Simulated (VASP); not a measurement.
# From an unnamed-code input to VASP: InSb (strained wurtzite)

Unnamed-code input

```yaml
crystal:
  lattice:
    - [4.5784684804, 0.0, 0.0]
    - [-2.2892342402, 3.9650700144, 0.0]
    - [0.0, 0.0, 7.6481198974]
  atoms:
    - { symbol: In, position: [0.3333333333, 0.6666666667, 0.0017332856] }
    - { symbol: In, position: [0.6666666667, 0.3333333333, 0.5017332856] }
    - { symbol: Sb, position: [0.3333333333, 0.6666666667, 0.3732667144] }
    - { symbol: Sb, position: [0.6666666667, 0.3333333333, 0.8732667144] }
kpoints:
  mp_grid: { grid: [6, 6, 4] }
  band_path:
    path:
      - [0.0, 0.0, 0.0]
      - [0.5, 0.0, 0.0]
      - [0.3333333333, 0.3333333333, 0.0]
      - [0.0, 0.0, 0.5]
      - [0.5, 0.0, 0.5]
      - [0.3333333333, 0.3333333333, 0.5]
      - [0.0, 0.0, -0.04012]
    npoints: 1
hamiltonian:
  xc: pbe
scf:
  occupations: { method: fermi_dirac, width: 0.02 }
  n_extra_bands: 5
output:
  forces: true
  stress: true
  eigenvalues: true
  write_density: true
  write_potential: true
  elf: true
  volumetric_format: npy
```

Problem. Write VASP inputs for this cell and level of theory.

Solution. 

INCAR

```
ISMEAR = -1
NSW = 0
ENCUT = 520
EDIFF = 1E-7
ISIF = 2
PREC = Accurate
LREAL = .FALSE.
LWAVE = .FALSE.
SIGMA = 0.02
NELM = 120
LCHARG = .FALSE.
NBANDS = 26
GGA = PE
IBRION = -1
LASPH = .TRUE.
```

KPOINTS

```
KPOINTS created by Atomic Simulation Environment
0
Gamma
6 6 4
0 0 0
```

KPOINTS_OPT

```
special points
7
Reciprocal
0.0000000000 0.0000000000 0.0000000000 1
0.5000000000 0.0000000000 0.0000000000 1
0.3333333333 0.3333333333 0.0000000000 1
0.0000000000 0.0000000000 0.5000000000 1
0.5000000000 0.0000000000 0.5000000000 1
0.3333333333 0.3333333333 0.5000000000 1
0.0000000000 0.0000000000 -0.0401200000 1
```

POSCAR

```
In Sb
 1.0000000000000000
     4.5784684803695530    0.0000000000000000    0.0000000000000000
    -2.2892342401847765    3.9650700144263675    0.0000000000000000
     0.0000000000000000    0.0000000000000000    7.6481198974000000
 In  Sb
   2   2
Cartesian
  0.0000000000000001  2.6433800096175788  0.0132563757420146
  2.2892342401847769  1.3216900048087894  3.8373163244420145
  0.0000000000000001  2.6433800096175788  2.8547885857829849
  2.2892342401847769  1.3216900048087894  6.6788485344829871
```

VASP ran with the recommended PBE PAW datasets (36 valence electrons in the cell). Other inputs would serve too.

|  | unnamed code | VASP |
| --- | --- | --- |
| gap between bands v and c | -0.01 eV (bands overlap: a metal) | -0.01 eV (bands overlap: a metal) |
| least direct gap | 0.00 eV | 0.00 eV |
| pressure | 2.1 GPa | 2.1 GPa |
| largest force | 0.02 eV/Å | 0.02 eV/Å |

The two codes use different PAW datasets and cutoffs. VASP's cell holds 36 valence electrons and the unnamed code's 56. The unnamed code's stress includes a Pulay correction; VASP's doesn't.

Cost: the PBE single point behind this (4 atoms in its input) took 74 s of wall time on one MPI rank of Intel Xeon Platinum 8488C. The command was `mpirun -np 1 vasp_std`. The host was shared with other jobs.
